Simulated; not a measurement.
Method: DFT PBE, scalar-relativistic, plane waves, PAW. All cells share a 420 eV cutoff and Γ-centred k meshes spaced at most about 0.3 Å⁻¹ (about 0.25 or finer for metals, 2π included). Collinear spin in cells that started with moments and kept them past the coarse steps, no spin elsewhere.

All energies are static (0 K, no zero-point motion).

Two forms of Ca₂SiN were relaxed alike.

A. (site moments N 0.5 μB) Space group Cmmm (No. 65), orthorhombic, a = 6.905 Å, b = 9.007 Å, c = 3.704 Å. Ca is surrounded by 1 N at 2.13 Å and 2 Si at 3.01 Å; Si has 4 Ca at 3.01 Å; N has 2 Ca at 2.13 Å.

B. (site moments Si 0.4; N 1.0 μB) Space group P4/mmm (No. 123), tetragonal, a = 3.968 Å, c = 5.710 Å. Ca on its first site has 4 Si at 2.81 Å and 2 N at 2.85 Å; around Ca on its second site lie 4 N at 2.81 Å and 2 Si at 2.85 Å; Si is surrounded by 6 Ca at 2.81–2.85 Å; N is surrounded by 6 Ca at 2.81–2.85 Å.

Question: Which would you expect to be lower, and how large is the difference?

Answer: B is lower, by 0.43 eV/atom. A has space group Cmmm (No. 65), 28.8 Å³/atom and no gap on its mesh; B has space group P4/mmm (No. 123), 22.5 Å³/atom and no gap. Counting Ca or Si atoms around N (for each partner element, those within 1.25 times its shortest distance or 1.15 times the sum of covalent radii, where it is the nearest in units of that sum or under 1.3), A has N 2 and B has N 6. The denser one is the lower, and pressure would at first widen the difference. Even the lower one lies +0.30 eV/atom against the reference forms of the elements (uncorrected), so neither is stable at this level. Both come from invented guesses. A third cell relaxed alike, in P4/mmm, lies 0.58 eV/atom below the lower of the two.

The magnetic state reached may not be the lowest. Cells relaxed within their symmetry can be saddle points. Some candidate types were left out of the draw beforehand, so a known form may be missing.

Cost: 3 of the runs behind this (PBE cell relaxation; inputs of 4 atoms) took 5.7 to 7.9 min of wall time each, on one thread of Intel Xeon at 2.5 GHz (Skylake/Cascade Lake). Launch command: `dft run input.yaml --threads 1 --pin off --max-ram 2560MiB --backend cpu --events-out ev --progress --plain --runs-dir out`. The hosts were shared, and the program was a development build.
